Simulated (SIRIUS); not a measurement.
CuO:

```
CELL_PARAMETERS angstrom
2.55255 0.00000 0.00000
0.00000 2.55255 0.00000
0.00000 0.00000 2.55255
ATOMIC_POSITIONS crystal
Cu 0.00000 0.00000 0.00000
O 0.50000 0.50000 0.50000
```

Measurements of this composition are mostly on another form, of space group No. 15.

```yaml
Program: SIRIUS 7.12.0
Task: single point
Functional: PBE
Potentials_or_basis: all-electron FP-LAPW
Cutoff: 294 eV
Basis: apw+lo standard
k_mesh: 10 × 10 × 10
Occupations: fermi-dirac, width 0.05 eV
Spin: no spin polarisation
```

On this cell: largest force zero by symmetry; band gap on the k mesh none (metal or under the smearing width).

The same run follows on a disturbed copy (atoms moved at random):

```
CELL_PARAMETERS angstrom
2.55255 0.00000 0.00000
0.00000 2.55255 0.00000
0.00000 0.00000 2.55255
ATOMIC_POSITIONS crystal
Cu 0.01289 0.00275 0.99633
O 0.48376 0.50227 0.50036
```

Q: What does the disturbed cell give?

A: The energy (extrapolated to zero smearing) moves by +3.6 meV/atom; largest force 0.168 eV/Å; band gap on the k mesh none (metal or under the smearing width).

Forces in eV/Å, atoms in the order of the input:
```
Cu  -0.166 -0.003  0.025
O    0.166  0.003 -0.025
```

Caveats: an odd number of electrons without spin polarisation forces a metal; a magnetic or distorted state may lie lower; the run has no spin polarisation; semilocal functionals often make such compounds metallic where correlation or magnetic order opens a gap, which also shifts bond lengths.

Of two timed runs behind this (PBE single point; inputs of 2 atoms), the shorter took 61 s of wall time and the longer 5.7 min, on one thread of Arm Neoverse V2. The hosts were shared with other jobs.
